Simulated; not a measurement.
This is a single-point calculation with a PAW code on CdO (wurtzite); the level of theory is r2SCAN. Cell and atoms come from a relaxation with r2SCAN.

input.yaml:
```yaml
crystal:
  lattice:
    - [3.6500693579, 0.0, 0.0]
    - [-1.825034679, 3.1610527895, 0.0]
    - [0.0, 0.0, 5.6349871057]
  atoms:
    - { symbol: Cd, position: [0.3333333333, 0.6666666667, -0.0094810667] }
    - { symbol: Cd, position: [0.6666666667, 0.3333333333, 0.4905189333] }
    - { symbol: O, position: [0.3333333333, 0.6666666667, 0.3844810667] }
    - { symbol: O, position: [0.6666666667, 0.3333333333, 0.8844810667] }
kpoints:
  mp_grid: { grid: [12, 12, 4] }
  band_path:
    path:
      - [0.0, 0.0, 0.0]
      - [0.5, 0.0, 0.0]
      - [0.3333333333, 0.3333333333, 0.0]
      - [0.0, 0.0, 0.5]
      - [0.5, 0.0, 0.5]
      - [0.3333333333, 0.3333333333, 0.5]
    npoints: 1
hamiltonian:
  xc: r2scan
scf:
  occupations: { method: fermi_dirac, width: 0.02 }
  n_extra_bands: 5
output:
  forces: true
  stress: true
  eigenvalues: true
```

Command: `dft run input.yaml --threads 4 --pin off --max-ram 7372MiB --backend cpu --events-out ev --progress --plain --runs-dir out`. Wall time 4.2 s on 4 threads of Intel(R) Xeon(R) Platinum 8488C (Sapphire Rapids), with other jobs on the host; peak host memory 0.56 GiB.

The output, standing remarks left out:
```
Functional definition: r2SCAN
Crystal: 4 atoms, lattice volume = 65.017 Å³
Basis set: ecut = 500 eV, 1701 PW (Γ)
Bands: 31, of which v1, the nominal top of the filled ones, is band 26 counted from 1 (25 counted from 0)
Symmetry: 12 space group operations
Space group: P63mc (ITA 186)
k-points: 57 of 576 (time reversal used)
preconditioner: auto → Resta (q_TF=auto, 2.629 Å⁻¹)  ε∞=5.1  [insulator: Δε(μ)=0.295 eV  σ=0.020 eV  ℏωp=27.6 eV]
NSCF: frozen V_eff on 6 k-points
Free energy (F): -17673.041663 eV
Internal energy: -17673.041649 eV  (E = F + TS)
E sigma→0 (E₀):  -17673.041656 eV
Entropy (-TS):   -0.000014 eV (-0.004 meV/atom)
Fermi energy:    8.694524 eV
--- Forces (eV/Å), atoms counted from 1 ---
  atom   1  Cd      0.00000      0.00000    -0.00108
  atom   2  Cd      0.00000      0.00000    -0.00108
  atom   3  O       0.00000      0.00000      0.00109
  atom   4  O       0.00000      0.00000      0.00109
--- Stress (GPa, compression-positive) ---
        0.002294       0.000000       0.000000
        0.000000       0.002294       0.000000
        0.000000       0.000000      -0.026876
  P = ⅓ Tr σ = -0.0074 GPa (-0.074 kbar)
--- Band table (eV; the first three rows and the last of 57) ---
  k-point 0: bands = […, 4.6622, 7.9502, 7.9502, 8.4200, 8.5954, 8.5954, 8.7746, 13.1635, 15.8842, 20.9387, …]
  k-point 1: bands = […, 5.3434, 7.5118, 8.0477, 8.0477, 8.5045, 8.5045, 9.8903, 12.5615, 16.5787, 20.8060, …]
  k-point 2: bands = […, 6.4715, 6.4715, 8.2793, 8.2793, 8.2793, 8.2793, 11.3014, 11.3014, 18.3057, 18.3057, …]
  k-point 56: bands = […, 5.2003, 5.2003, 6.2956, 6.2956, 7.6994, 7.6994, 15.9403, 15.9403, 16.0623, 16.0623, …]
```

The rows of the band table are 0: (0, 0, 0) = Γ, 1: (0, 0, 1/4), 2: (0, 0, -1/2) = A, 56: (1/3, 1/3, -1/2) = H.

The file bands.tsv (bands near the Fermi energy, numbered from 0, rounded):
```tsv
# k_distance	band_21	band_22	band_23	band_24	band_25	band_26	band_27	band_28	band_29
# fermi_ev = 8.694524
# [0, 0, 0] at k_distance = 0.000000
# [0.5, 0, 0] at k_distance = 0.993844
# [0.3333333333, 0.3333333333, 0] at k_distance = 1.567640
# [0, 0, 0.5] at k_distance = 2.843489
# [0.5, 0, 0.5] at k_distance = 3.837333
# [0.3333333333, 0.3333333333, 0.5] at k_distance = 4.411129
# levels_relative_to = fermi_ev
0.000	-0.744	-0.744	-0.275	-0.099	-0.099	0.080	4.469	7.190	12.244
0.994	-3.219	-2.379	-2.009	-1.075	-0.912	4.798	6.016	7.586	7.640
1.568	-3.301	-3.295	-1.621	-1.621	-1.610	6.448	6.448	7.148	7.985
2.843	-2.223	-0.415	-0.415	-0.415	-0.415	2.607	2.607	9.611	9.611
3.837	-3.665	-1.426	-1.426	-1.106	-1.106	5.269	5.269	7.114	7.114
4.411	-3.494	-2.399	-2.399	-0.995	-0.995	7.246	7.246	7.368	7.368
```
In order the rows are Γ, M, K, A, L, H.

With r2SCAN the gap is 0.18 eV and direct, at Γ. The mean stress is close to zero (-0.01 GPa).

Spin-unpolarised throughout. Whether this structure exists isn't addressed.

Spin-orbit coupling is left out.
